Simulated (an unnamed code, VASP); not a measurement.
Two plane-wave programs on Tl

The input INCAR:

```
SYSTEM = Tl
ALGO = Normal
EDIFF = 1E-6
EDIFFG = -0.01
ENCUT = 600
GGA = RE
IBRION = 2
ISIF = 3
ISMEAR = -1
LASPH = .TRUE.
LCHARG = .FALSE.
LREAL = .FALSE.
LWAVE = .FALSE.
NELM = 60
NSW = 80
PREC = Accurate
SIGMA = 0.1
```

KPOINTS

```
k-points
0
G
  11 11 11
  0 0 0
```

POSCAR

```
Tl
1.0
    0.0000000000      2.4112096569      2.4112096569
    2.4112096569      0.0000000000      2.4112096569
    2.4112096569      2.4112096569      0.0000000000
Tl
1
Direct
    0.0000000000      0.0000000000      0.0000000000
```

Input for the unnamed code:

```yaml
crystal:
  lattice:
    - [0.0, 2.4112096569, 2.4112096569]
    - [2.4112096569, 0.0, 2.4112096569]
    - [2.4112096569, 2.4112096569, 0.0]
  atoms:
    - { symbol: Tl, position: [0.0, 0.0, 0.0] }
hamiltonian:
  xc: revpbe
  pseudopotentials:
    kind: paw
    paw:
      Tl: "pseudopotentials/Tl.paw"
basis:
  ecutwfc: 420
  fft_grid_basis: typed
kpoints:
  mp_grid: { grid: [11, 11, 11], shift: [0, 0, 0] }
magnetization:
  spin_polarized: false
scf:
  occupations: { method: fermi_dirac, width: 0.1 }
relax:
  max_steps: 60
  f_tol: 0.01
  cell: {}
```

The cell was built by a generator and needn't be a form met in nature.

Alike in both runs: task relaxation of cell and atoms; functional revPBE; k mesh 11 × 11 × 11; occupations fermi-dirac, width 0.1 eV; no spin polarisation.

```csv
,VASP,unnamed code
version,VASP 6.6.1,unnamed code
potentials or method,"VASP PAW PBE potentials, release 64 (Tl_d)","plane waves (420 eV) with PAW, scalar-relativistic"
plane-wave cutoff (eV),600,420
valence electrons in the cell,13,13
```

```tsv
	VASP	unnamed code	unnamed code less VASP
relaxed volume (Å³/atom)	32.77	32.88	+0.110
relaxed cell length with the largest relative difference (Å)	3.592	3.596	+0.0040
energy change over the relaxation (meV/atom)	-66	-67	-0.9
```

Caveats: the volume moved by over 15 % (VASP); the PAW data sets were made with another functional, which shifts forces and pressure a little (VASP). Spin-orbit coupling is left out, which matters for the levels of Tl.
